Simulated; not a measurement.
Theory: DFT PBE, scalar-relativistic, plane waves, PAW. All cells share a 420 eV cutoff and Γ-centred k meshes spaced at most about 0.3 Å⁻¹ (about 0.25 or finer for metals, 2π included). No spin polarisation.

All energies are static (0 K, no zero-point motion).

Task: Which of these relaxed structures of InGa3P2 is the lowest in energy?
A.

Space group P6/mmm (No. 191). a = 6.373 Å, b = 6.373 Å, c = 3.591 Å, α = 90.00°, β = 90.00°, γ = 120.00°
```
atom  site  symmetry       x       y       z
  In    1a     6/mmm  0.0000  0.0000  0.0000
  Ga    3g       mmm  0.0000  0.5000  0.5000
   P    2c      -6m2  0.6667  0.3333  0.0000
```

B.

Space group P4mm (No. 99). a = 4.800 Å, b = 4.800 Å, c = 6.004 Å, α = 90.00°, β = 90.00°, γ = 90.00°
```csv
atom,site,symmetry,x,y,z
In,1a,4mm,0.0000,0.0000,0.6651
Ga,2c,2mm.,0.0000,0.5000,0.9804
Ga,1a,4mm,0.0000,0.0000,0.2052
P,1b,4mm,0.5000,0.5000,0.1561
P,1b,4mm,0.5000,0.5000,0.7781
```

C.

Space group P6/mmm (No. 191). a = 4.936 Å, b = 4.936 Å, c = 9.484 Å, α = 90.00°, β = 90.00°, γ = 120.00°
| atom | site | symmetry | x | y | z |
| --- | --- | --- | --- | --- | --- |
| In | 1a | 6/mmm | 0.0000 | 0.0000 | 0.0000 |
| Ga | 2d | -6m2 | 0.3333 | 0.6667 | 0.5000 |
| Ga | 1b | 6/mmm | 0.0000 | 0.0000 | 0.5000 |
| P | 2e | 6mm | 0.0000 | 0.0000 | 0.7397 |

Result: A. The next of these, B, lies 81 meV/atom higher. Counting P atoms around Ga and In (those within 1.25 times the shortest such distance or 1.15 times the sum of covalent radii, 1.27 where that leaves under three; a plus sign parts nearer from farther groups; the shortest distance is added where it exceeds 1.18 times the sum of covalent radii; a slash parts the counts of unlike sites): A has In 6 from 3.7 Å, Ga 4; B has In 4 from 3.5 Å, Ga 4/4+4 from 3.4 Å; C has In 2, Ga 2/6 from 3.6 Å. B holds P–P pairs (shortest 2.27 Å) (bonds between like non-metal atoms; other contacts aren't counted). All come from invented guesses. Even the lowest of the cells shown lies +0.11 eV/atom against the elements.

Cells relaxed within their symmetry can be saddle points. Some structure types and database cells were kept out of the candidates from the start, so a known form may be missing.
